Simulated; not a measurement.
An input:

```yaml
crystal:
  lattice:
    - [-2.5773985416, 2.1108400865, 1.8852957095]
    - [2.1108400865, -2.5773985416, 1.8852957095]
    - [4.6222467872, 4.6222467872, -2.7397983744]
  atoms:
    - { symbol: "Y", position: [0.9583310845, 0.0416689155, 0.0] }
    - { symbol: "Y", position: [0.7916689155, 0.2083310845, 0.5] }
hamiltonian:
  xc: blyp
  pseudopotentials:
    kind: paw
    paw:
      "Y": "pseudopotentials/Y.paw"
basis:
  ecutwfc: 420
  fft_grid_basis: typed
kpoints:
  mp_grid: { grid: [13, 13, 6], shift: [0, 0, 0] }
magnetization:
  spin_polarized: false
scf:
  occupations: { method: fermi_dirac, width: 0.1 }
  lower_state_search: "off"
output:
  stress: true
  write_density: true
  write_potential: true
  elf: true
  volumetric_format: npy
```

Output

```
Engine: dft, aarch64-unknown-linux-gnu
Pseudopotentials: kind: paw
Pseudopotential: Y, paw, valence charge 11, recommended cutoff 420 eV (normal) 
Functional definition: BLYP
  parameter beta = 0.0042
  parameter a = 0.04918
  parameter b = 0.132
  parameter c = 0.2533
  parameter d = 0.349
  exchange = b88_x(beta = beta)
  correlation = lyp_c(a = a, b = b, c = c, d = d)
Crystal: 2 atoms, lattice volume = 75.717 Å³
Basis set: ecut = 420 eV, 1459 PW (Γ), exchange–correlation on 54×54×96 points (8 copies of the dense FFT grid, shifted against one another)
Bands: 15, of which v1, the nominal top of the filled ones, is band 11 counted from 1 (10 counted from 0)
Symmetry: 4 space group operations
Space group: C2/c (ITA 15), of the structure as read, at distance tolerance 4.2e-5 Å
k-points: 280 of 1014
Non-local potential: Y, projectors of the file, l = 0: 3, l = 1: 2, l = 2: 2, l = 3: 1
PAW form: soft (Blöchl's): semilocal exchange-correlation on the pseudo side does not see the compensation charge
PAW frozen core: Y, regenerated for the run's functional, and the local potential with it (the file was generated under x = pbe(κ = 0.804, μ = 0.2195149727645171), c = pbe(β = 0.06672455060314922))
PAW one-centre angular grid: Y, 590 points (default); XC on 64 Gauss nodes
Initial density: superposition of atomic densities (neutral atoms: chi_scale 0, normalization atom), corrected by the library's trained network
Initial wavefunctions: pseudopotential atomic-orbital guess
Functional: x = b88, c = lyp
SCF iter   1: F=—  HF=-7722.322675 eV  |F-HF|=—  |Δ(HF+E_count)|=         —  Δρ=3.64e-3  dr2=1.20e-2  ethr=1.77e-3  ⟨swp⟩=4.1  Hψ=18017  notcnv=0
SCF iter   2: F=—  HF=-7722.322501 eV  |F-HF|=—  |Δ(HF+E_count)|=   1.74e-4  Δρ=2.28e-3  dr2=5.56e-3  ethr=5.46e-5  ⟨swp⟩=1.9  Hψ=7006  notcnv=0
SCF iter   3: F=—  HF=-7722.322872 eV  |F-HF|=—  |Δ(HF+E_count)|=   3.72e-4  Δρ=6.65e-4  dr2=2.37e-4  ethr=2.53e-5  ⟨swp⟩=2.1  Hψ=6853  notcnv=0
SCF iter   4: F=—  HF=-7722.322861 eV  |F-HF|=—  |Δ(HF+E_count)|=   1.13e-5  Δρ=2.28e-4  dr2=5.60e-5  ethr=1.08e-6  ⟨swp⟩=2.0  Hψ=7391  notcnv=0
SCF iter   5: F=—  HF=-7722.322861 eV  |F-HF|=—  |Δ(HF+E_count)|=   2.22e-7  Δρ=7.73e-5  dr2=5.79e-6  ethr=2.54e-7  ⟨swp⟩=3.0  Hψ=7203  notcnv=0
SCF iter   6: F=—  HF=-7722.322861 eV  |F-HF|=—  |Δ(HF+E_count)|=   4.50e-7  Δρ=1.34e-5  dr2=1.73e-7  ethr=2.63e-8  ⟨swp⟩=3.0  Hψ=7744  notcnv=0
SCF iter   7: F=-7722.322861 eV  HF=-7722.322861 eV  |F-HF|=2.63e-9  |Δ(HF+E_count)|=   6.42e-8  Δρ=1.87e-6  dr2=3.16e-9  ethr=4.55e-10  ⟨swp⟩=8.4  Hψ=26614  notcnv=0
SCF 1 converged in 7 iterations: F = -7722.322861 eV  dr2 = 3.16e-9
SCF converged after 7 iterations
Free energy (F): -7722.322861 eV
Harris-Foulkes:  -7722.322861 eV  (|F-HF|=2.63e-9)
Internal energy: -7722.185532 eV  (E = F + TS)
E sigma→0 (E₀):  -7722.254197 eV
Entropy (-TS):   -0.137329 eV (-68.665 meV/atom)
Fermi energy:    8.293754 eV
--- Per-component energies (eV) ---
  E_band       = -273.429702
  E_kinetic    = 605.129346
  E_local      = -1335.595247  (includes V_loc(G=0)·N_el)
  E_nonlocal   = 100.770968
  E_hartree    = 425.434923
  E_xc         = -338.855930
  E_vxc        = -387.489197  (∫ρ·V_xc dr)
  E_paw        = -5681.017217  (= ΣΔE_a)
  E_vpaw       = -107.115291  (= ΣTr[D̂ρ^β])
  E_aug_tail   = 0.000005  (compensation charges beyond the density's cutoff)
  E_ewald      = -1498.207535
  E_core_change = 0.155155  (= ΣΔE_core)
  E_smearing   = -0.137329  (= −TS)
  E_closure    = 0.000000  (closes the sum)
  Σ components = -7722.322861   (vs F -7722.322861, Δ=0.00e0)
--- Stress (GPa, compression-positive) ---
       -3.615897      -0.024206      -0.010314
       -0.024206      -3.615897      -0.010314
       -0.010314      -0.010314      -3.595070
  P = ⅓ Tr σ = -3.6090 GPa (-36.090 kbar)
--- Band table (eV; the first three rows and the last of 280) ---
  k-point 0: bands = ["-34.8297", "-34.7897", "-14.9671", "-14.6808", "-14.6808", "-14.6222", "-14.6222", "-14.5960", "3.9478", "6.6528", "8.9981", "9.8026", "9.8027", "10.0919", "10.2973"]
  k-point 1: bands = ["-34.8270", "-34.7924", "-14.9432", "-14.6769", "-14.6769", "-14.6262", "-14.6262", "-14.6219", "4.1058", "6.4853", "8.8926", "9.7179", "9.7180", "9.9476", "10.1722"]
  k-point 2: bands = ["-34.8197", "-34.7997", "-14.8772", "-14.6917", "-14.6662", "-14.6662", "-14.6370", "-14.6369", "4.5574", "5.9569", "8.8818", "9.5808", "9.6500", "9.6501", "9.9226"]
  k-point 279: bands = ["-34.7923", "-34.7923", "-14.9285", "-14.9285", "-14.7032", "-14.7032", "-14.6895", "-14.6895", "6.8438", "6.8438", "8.3605", "8.3605", "9.4385", "9.4385", "10.6330"]
```

The BLYP equation of state behind this (2 atoms in its input) took 12 s of wall time on 2 threads of Arm Neoverse V1. The host was shared, and the program was a development build.
